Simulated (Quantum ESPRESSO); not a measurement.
# Al2P: zone-centre phonons under several settings

```
Al P
1.0
     2.52104   -1.69577    0.00000
     2.52104    1.69577    0.00000
    -0.48326    0.00000    5.01887
Al P
2 1
Direct
  0.75000 0.75000 0.75000
  0.25000 0.25000 0.25000
  0.50000 0.50000 0.00000
```

The cell was built by a generator and needn't be a form met in nature.

All runs used Quantum ESPRESSO 7.5; k mesh 6 × 6 × 4; relaxed cell; no spin polarisation; occupations cold, width 0.2 eV.

```tsv
level	potentials	cutoff (eV)	volume (Å³/atom)	pressure (GPa)	lowest optical mode without the field (cm⁻¹)	highest optical mode without the field (cm⁻¹)
LDA	PseudoDojo 0.4.1 SR LDA standard	653	?	0.0	?	?
PBE	PseudoDojo 0.4.1 SR PBE standard	599	17.87	0.1	204	367
RPBE	PseudoDojo 0.4.1 SR PBE standard	599	17.96	0.0	202	362
revPBE	PseudoDojo 0.4.1 SR PBE standard	599	17.93	0.1	203	363
AM05	PseudoDojo 0.4.1 SR PBE standard	599	17.36	0.0	218	400
```

Task: What stands in the row left open?

Result: Volume 17.10 Å³/atom; lowest optical mode without the field 213 cm⁻¹; highest optical mode without the field 383 cm⁻¹.

Caveats: all runs use coarse meshes; the mesh is thin for the phonons of a metal; the volume moved by over 15 % at a fixed basis, so the end points are rough; the layers were relaxed without a dispersion term, so their spacing and the soft interlayer modes are unreliable; the cell relaxed to another space group than the one typed; the potentials were made for another functional, which shifts forces and pressure (some runs).

For the row left open. Caveat: the k mesh is coarse (spacing up to 0.37 Å⁻¹), so the values aren't converged; the mesh is thin for the phonons of a metal; the volume moved by over 15 % at a fixed basis, so the end points are rough; the layers were relaxed without a dispersion term, so their spacing and the soft interlayer modes are unreliable; the cell relaxed to another space group than the one typed.

Wall time of the runs: AM05 phonon run, 6.1 min; PBE phonon run, 6.2 min; revPBE phonon run, 7.2 min; LDA phonon run, 7.4 min; RPBE phonon run, 8.2 min. They ran on one thread of Intel Xeon Platinum 8375C (Ice Lake). This isn't a like-for-like benchmark. The hosts were shared with other jobs.
